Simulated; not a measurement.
Level of theory: DFT PBE, scalar-relativistic, plane waves, PAW, and for the lanthanide a 4f-in-core norm-conserving potential. All cells share a 660 eV cutoff and Γ-centred k meshes spaced at most about 0.3 Å⁻¹ (about 0.25 or finer for metals, 2π included). No spin polarisation.

All energies are static (0 K, no zero-point motion).

**Question.** Order these relaxed structures of PrGa₂Sb₃ by energy, lowest first, with the energy over the lowest of them.
A.

```cif
data_structure
_symmetry_space_group_name_H-M 'P6/mmm'
_symmetry_Int_Tables_number 191
_cell_length_a 6.2444
_cell_length_b 6.2444
_cell_length_c 4.9115
_cell_angle_alpha 90.000
_cell_angle_beta 90.000
_cell_angle_gamma 120.000
_cell_volume 165.86
loop_
_atom_site_label
_atom_site_type_symbol
_atom_site_symmetry_multiplicity
_atom_site_Wyckoff_symbol
_atom_site_fract_x
_atom_site_fract_y
_atom_site_fract_z
_atom_site_occupancy
Pr1 Pr 1 a 0.00000 0.00000 0.00000 1
Ga1 Ga 2 c 0.33333 0.66667 0.00000 1
Sb1 Sb 3 g 0.50000 0.00000 0.50000 1
```

B.

```cif
data_structure
_symmetry_space_group_name_H-M 'I4/mmm'
_symmetry_Int_Tables_number 139
_cell_length_a 5.8847
_cell_length_b 5.8847
_cell_length_c 10.6795
_cell_angle_alpha 90.000
_cell_angle_beta 90.000
_cell_angle_gamma 90.000
_cell_volume 369.83
loop_
_atom_site_label
_atom_site_type_symbol
_atom_site_symmetry_multiplicity
_atom_site_Wyckoff_symbol
_atom_site_fract_x
_atom_site_fract_y
_atom_site_fract_z
_atom_site_occupancy
Pr1 Pr 2 b 0.50000 0.50000 0.00000 1
Ga1 Ga 4 c 0.00000 0.50000 0.00000 1
Sb1 Sb 4 d 0.00000 0.50000 0.25000 1
Sb2 Sb 2 a 0.00000 0.00000 0.00000 1
```

C.

```cif
data_structure
_symmetry_space_group_name_H-M 'P-4m2'
_symmetry_Int_Tables_number 115
_cell_length_a 4.5147
_cell_length_b 4.5147
_cell_length_c 7.7899
_cell_angle_alpha 90.000
_cell_angle_beta 90.000
_cell_angle_gamma 90.000
_cell_volume 158.78
loop_
_atom_site_label
_atom_site_type_symbol
_atom_site_symmetry_multiplicity
_atom_site_Wyckoff_symbol
_atom_site_fract_x
_atom_site_fract_y
_atom_site_fract_z
_atom_site_occupancy
Pr1 Pr 1 a 0.00000 0.00000 0.00000 1
Ga1 Ga 2 g 0.00000 0.50000 0.68352 1
Sb1 Sb 1 b 0.50000 0.50000 0.00000 1
Sb2 Sb 2 g 0.00000 0.50000 0.32255 1
```

**Answer.** C (0 meV/atom), A (273 meV/atom), B (482 meV/atom). Forms: C P-4m2; A P6/mmm; B I4/mmm. Counting Sb atoms around Ga and Pr (those within 1.25 times the shortest such distance or 1.15 times the sum of covalent radii; a plus sign parts nearer from farther groups): C has Pr 8, Ga 1+6; A has Pr 12, Ga 6; B has Pr 12, Ga 2+2. All come from invented guesses.

These runs have no spin–orbit coupling, which can matter for Sb. Cells relaxed within their symmetry can be saddle points. Some types were kept out of the candidates beforehand, so the set may lack a known form.

The lanthanide is trivalent by construction, without f bands, f moments or other valences.
